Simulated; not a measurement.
What a trial cell of Ga2Si3 relaxes into

These are results of DFT PBE, scalar-relativistic, plane waves, PAW, not measurements.

The start puts Ga2Si3 on the tetradymite structure type (R-3m, No. 166), with Ga in place of Bi, Si in place of Te, at a guessed volume.

Input of the last, converged step (default PAW datasets):

```yaml
crystal:
  lattice:
    - [1.8205217027, 1.0510786951, 7.7672947374]
    - [-1.8205217027, 1.0510786951, 7.7672947374]
    - [0.0, -2.1021573903, 7.7672947374]
  atoms:
    - { symbol: Ga, position: [0.399986984, 0.399986984, 0.399986984] }
    - { symbol: Ga, position: [0.600013016, 0.600013016, 0.600013016] }
    - { symbol: Si, position: [0.0, 0.0, 0.0] }
    - { symbol: Si, position: [0.192627942, 0.192627942, 0.192627942] }
    - { symbol: Si, position: [0.807372058, 0.807372058, 0.807372058] }
basis:
  ecutwfc: 420
kpoints:
  mp_grid: { grid: [12, 12, 12] }
hamiltonian:
  xc: pbe
scf:
  occupations: { method: gaussian, width: 0.1 }
output:
  forces: true
  stress: true
  eigenvalues: true
  write_density: true
  write_potential: true
  elf: true
  volumetric_format: npy
relax:
  adjacent_minimum: "off"
  f_tol: 0.01
  max_steps: 80
  cell: { stress_tol: 0.05 }
```

Launched as:

```bash
dft run input.yaml --threads 1 --pin off --max-ram 2560MiB --backend cpu --events-out ev --progress --plain --runs-dir out
```

Time: 3.4 min on 1 thread of AMD EPYC 7R43 64-Core Processor (Zen 3), on a shared host, peak memory 0.65 GiB.

End of the output:

```
SCF converged after 5 iterations
Free energy (F): -9472.097313 eV
Harris-Foulkes:  -9472.097313 eV  (|F-HF|=3.09e-11)
Internal energy: -9472.088062 eV  (E = F + TS)
E sigma→0 (E₀):  -9472.092688 eV
Entropy (-TS):   -0.009251 eV (-1.850 meV/atom)
Fermi energy:    8.487607 eV
--- Per-component energies (eV) ---
  E_band       = -56.413442
  E_kinetic    = 348.721027
  E_local      = -4299.889627  (includes V_loc(G=0)·N_el)
  E_nonlocal   = 923.306560
  E_hartree    = 2024.414714
  E_xc         = -303.869603
  E_vxc        = -256.111653  (∫ρ·V_xc dr)
  E_paw        = -5510.429401  (= ΣΔE_a)
  E_vpaw       = -821.268995  (= ΣTr[D̂ρ^β])
  E_aug_tail   = -0.000190  (compensation charges beyond the density's cutoff)
  E_ewald      = -2654.341542
  E_smearing   = -0.009251  (= −TS)
  E_closure    = 0.000000  (closes the sum)
  Σ components = -9472.097313   (vs F -9472.097313, Δ=0.00e0)
--- Forces (eV/Å), atoms counted from 1 ---
  atom   1  Ga     0.00000000     0.00000000     0.00115318
  atom   2  Ga     0.00000000     0.00000000    -0.00115318
  atom   3  Si     0.00000000     0.00000000     0.00000000
  atom   4  Si     0.00000000     0.00000000    -0.00176350
  atom   5  Si     0.00000000     0.00000000     0.00176350
  max |Σ_I F_I| component: 2.02e-18 eV/Å
--- Stress (GPa, compression-positive) ---
       -0.004765       0.000000       0.000000
        0.000000      -0.004765       0.000000
        0.000000       0.000000      -0.002727
  P = ⅓ Tr σ = -0.0041 GPa (-0.041 kbar)
--- Relaxed structure (6 steps of the walk, 6 accepted, 1 SCFs on fresh bases) ---
  F+E_penalty+E_count = -9472.09731291 eV   max|allowed force component| = 1.764e-3 eV/Å   (the final SCF, on the basis selected at the relaxed cell)
  cell:  # Å, volume = 89.6414 Å³
    - [1.847072, 1.066407, 7.584908]
    - [-1.847072, 1.066407, 7.584908]
    - [0.000000, -2.132815, 7.584908]
  atoms:
    - { symbol: Ga, position: [0.398477, 0.398477, 0.398477] }
    - { symbol: Ga, position: [0.601523, 0.601523, 0.601523] }
    - { symbol: Si, position: [0.000000, 0.000000, 0.000000] }
    - { symbol: Si, position: [0.191408, 0.191408, 0.191408] }
    - { symbol: Si, position: [0.808592, 0.808592, 0.808592] }
```

Total energies depend on the potentials used, so only differences within one code and one set of settings carry meaning.

The result has space group R-3m (No. 166). Around Ga lie 3 Si at 2.60 Å and 3 Si at 2.76 Å; Si on Wyckoff site a (1 atom of the primitive cell) has 6 Ga at 2.60 Å; around Si on Wyckoff site c (2 atoms of the primitive cell) lie 3 Si at 2.41 Å and 3 Ga at 2.76 Å.

Against the elements it lies at 0.28 eV/atom. Energies over the elements count from the elements' standard structures at the same level, with no empirical corrections.

For metals, differences of a few meV/atom aren't resolved.

A structure relaxed within its symmetry needn't be a true minimum.